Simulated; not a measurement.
SiS2: levels along high-symmetry lines

```
CELL_PARAMETERS angstrom
0.00000 2.96540 2.96540
2.96540 0.00000 2.96540
2.96540 2.96540 0.00000
ATOMIC_POSITIONS crystal
Si 0.00000 0.00000 0.00000
S 0.25000 0.25000 0.25000
S 0.75000 0.75000 0.75000
```

Atom numbers follow the list: Si1, S2, S3.

The cell was built from the fluorite type and relaxed in the same program, and has space group Fm-3m; it needn't be a known or the stable phase.

Computed with DFT, PBE, all-electron LAPW, scalar-relativistic.

The runs use a Γ-centred 14×14×14 k mesh, Fermi–Dirac smearing of 0.05 eV, basis error target 0.5 meV/atom, no spin polarisation.

Points in fractions of the reciprocal vectors of this cell: Γ (0, 0, 0), X (0.5, 0, 0.5), U (0.625, 0.25, 0.625), K (0.375, 0.375, 0.75), L (0.5, 0.5, 0.5), W (0.5, 0.25, 0.75). The path joins them by straight lines in the order Γ–X–U–K–Γ–L–W–X; legs that retrace an earlier one aren't tabulated. Energies are in eV from the Fermi level.

**Question.** List the levels at U between -20 and 1.5 eV.

**Answer.** -13.43, -12.86, -9.20, -5.86, -5.83, -1.50, -0.93, -0.38, 0.80.

**Question.** List the levels at L between -20 and 1.5 eV.

**Answer.** -13.73, -13.41, -6.78, -4.37 (×2), -3.36, -3.18 (×2).

**Question.** List the levels at W between -20 and 1.5 eV.

**Answer.** -13.11 (×2), -9.35, -6.80, -3.66 (×2), -0.05, 0.34, 0.79.

**Question.** What is the band gap?

**Answer.** none: bands cross the Fermi level, a metal.

The run behind this (3 atoms in its input) needed 44 s of wall time on one thread (processor not recorded). The program was a development build.
